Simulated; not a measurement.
Method: DFT PBE, scalar-relativistic, plane waves, PAW. All cells share a 420 eV cutoff and Γ-centred k meshes spaced at most about 0.3 Å⁻¹ (about 0.25 or finer for metals, 2π included). No spin polarisation.

All energies are static (0 K, no zero-point motion).

Question: Which of these relaxed structures of AlGa₂Sb₃ is the lowest in energy?
A.

```cif
data_structure
_symmetry_space_group_name_H-M 'P6/mmm'
_symmetry_Int_Tables_number 191
_cell_length_a 6.2445
_cell_length_b 6.2445
_cell_length_c 5.0027
_cell_angle_alpha 90.000
_cell_angle_beta 90.000
_cell_angle_gamma 120.000
_cell_volume 168.94
loop_
_atom_site_label
_atom_site_type_symbol
_atom_site_symmetry_multiplicity
_atom_site_Wyckoff_symbol
_atom_site_fract_x
_atom_site_fract_y
_atom_site_fract_z
_atom_site_occupancy
Al1 Al 1 a 0.00000 0.00000 0.00000 1
Ga1 Ga 2 c 0.33333 0.66667 0.00000 1
Sb1 Sb 3 g 0.50000 0.00000 0.50000 1
```

B.

```cif
data_structure
_symmetry_space_group_name_H-M 'R-3m:H'
_symmetry_Int_Tables_number 166
_cell_length_a 6.6587
_cell_length_b 6.6587
_cell_length_c 12.2856
_cell_angle_alpha 90.000
_cell_angle_beta 90.000
_cell_angle_gamma 120.000
_cell_volume 471.74
loop_
_atom_site_label
_atom_site_type_symbol
_atom_site_symmetry_multiplicity
_atom_site_Wyckoff_symbol
_atom_site_fract_x
_atom_site_fract_y
_atom_site_fract_z
_atom_site_occupancy
Al1 Al 3 b 0.33333 0.66667 0.16667 1
Ga1 Ga 6 c 0.33333 0.66667 0.78747 1
Sb1 Sb 9 e 0.16667 0.33333 0.33333 1
```

C.

```cif
data_structure
_symmetry_space_group_name_H-M 'P-6m2'
_symmetry_Int_Tables_number 187
_cell_length_a 5.2603
_cell_length_b 5.2603
_cell_length_c 6.1096
_cell_angle_alpha 90.000
_cell_angle_beta 90.000
_cell_angle_gamma 120.000
_cell_volume 146.41
loop_
_atom_site_label
_atom_site_type_symbol
_atom_site_symmetry_multiplicity
_atom_site_Wyckoff_symbol
_atom_site_fract_x
_atom_site_fract_y
_atom_site_fract_z
_atom_site_occupancy
Al1 Al 1 a 0.00000 0.00000 0.00000 1
Ga1 Ga 2 i 0.66667 0.33333 0.24179 1
Sb1 Sb 1 b 0.00000 0.00000 0.50000 1
Sb2 Sb 1 c 0.33333 0.66667 0.00000 1
Sb3 Sb 1 d 0.33333 0.66667 0.50000 1
```

Answer: C. The next of these, B, lies 65 meV/atom higher. Forms: C P-6m2; B R-3m; A P6/mmm. Counting Sb atoms around Al and Ga (those within 1.25 times the shortest such distance or 1.15 times the sum of covalent radii, 1.27 where that leaves under three; a plus sign parts nearer from farther groups; the shortest distance is added where it exceeds 1.18 times the sum of covalent radii): C has Al 5, Ga 9 from 3.4 Å; B has Al 6, Ga 3+6 from 3.2 Å; A has Al 12 from 4.0 Å, Ga 6 from 3.1 Å. C holds Sb–Sb bonds in all directions (shortest 3.04 Å) (bonds between like non-metal atoms; other contacts aren't counted). All come from invented guesses. The lowest form computed isn't among them: it has Al and Ga ordered on zinc blende sites, space group P3m1 (No. 156), 30.1 Å³/atom and lies 298 meV/atom below the best shown. Even the lowest of the cells shown lies +0.13 eV/atom against the elements.

Spin–orbit coupling, which can matter for Sb, is left out. Cells relaxed within their symmetry can be saddle points. Some candidate types were left out of the draw beforehand, so a known form may be missing.
